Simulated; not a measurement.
## HfF₄: from a guess to a relaxed structure

All numbers below come from an electronic-structure code, DFT PBE, scalar-relativistic, plane waves, PAW. Cutoff 420 eV, Gaussian smearing, Γ-centred meshes. Cell and atoms relax first on a coarse mesh, the cell is then made exact in the group found at 0.06 to 0.08 Å, and last on a converged mesh; the steps can't lower the symmetry of their start. No spin polarisation.

Recipe of this trial structure of HfF₄: species swapped into a database cell of OsO4 (C2, No. 5), with Hf on the Os sites and F on the O sites. The dimensions are guesses.

```
Hf F
1.0
     4.52887   -2.32607    0.00000
     4.52887    2.32607    0.00000
    -2.33246    0.00000    4.17489
Hf F
1 4
Cartesian
  3.3626 -2.3242 2.0874
  4.6925 1.3563 1.7936
  3.6464 -1.3580 3.4225
  2.0328 1.3563 2.3813
  3.0789 -1.3580 0.7524
```

Formation energies are uncorrected and refer to the elements' standard structures at the same level (F₂ as a molecule).

Q: Where does the relaxation end?

A: The symmetry goes from C2 (No. 5) to I-42m (No. 121). The volume per atom shrinks by 35.0 %, from 17.6 to 11.4 Å³. The shortest distance goes from 1.67 Å (Hf–F) to 2.04 Å (Hf–F). The end is written in a standard setting, so origin, axes and order of atoms can differ from the start's. Conventional cell: a = 4.762 Å, c = 5.038 Å. Hf is surrounded by 4 F at 2.04 Å and 4 F at 2.26 Å; F has 1 Hf at 2.04 Å and 1 Hf at 2.26 Å.

```
Hf F
1.0
    -2.38114    2.38114    2.51914
     2.38114   -2.38114    2.51914
     2.38114    2.38114   -2.51914
Hf F
1 4
Direct
  0.50000 0.50000 0.00000
  0.60991 0.05796 0.00000
  0.05796 0.60991 0.00000
  0.39009 0.39009 0.44805
  0.94204 0.94204 0.55195
```

Q: Give its energy and gap.

A: The energy over the elements is −3.643 eV/atom and the gap on the 8×8×8 mesh of the 5-atom cell is 5.82 eV.

The last run used Gaussian smearing of 0.02 eV. These runs have no spin–orbit coupling, which can matter for Hf. Kohn–Sham gaps at this level usually fall short of measured ones. Symmetry constrained the relaxation, so the result can be a saddle point. Another cell of the same search, in R3m, lies 33 meV/atom lower, so this cell isn't the stable form at this level.

Cost: 4 of the runs behind this (inputs of 5 atoms; 1 unconverged or failed) lasted 14 to 72 s of wall time each, on one thread of Arm Neoverse V2. Launch command: `dft run input.yaml --threads 1 --pin off --max-ram 2560MiB --backend cpu --events-out ev --progress --plain --runs-dir out`. The hosts were shared, so the times are rough. The program was a development build.
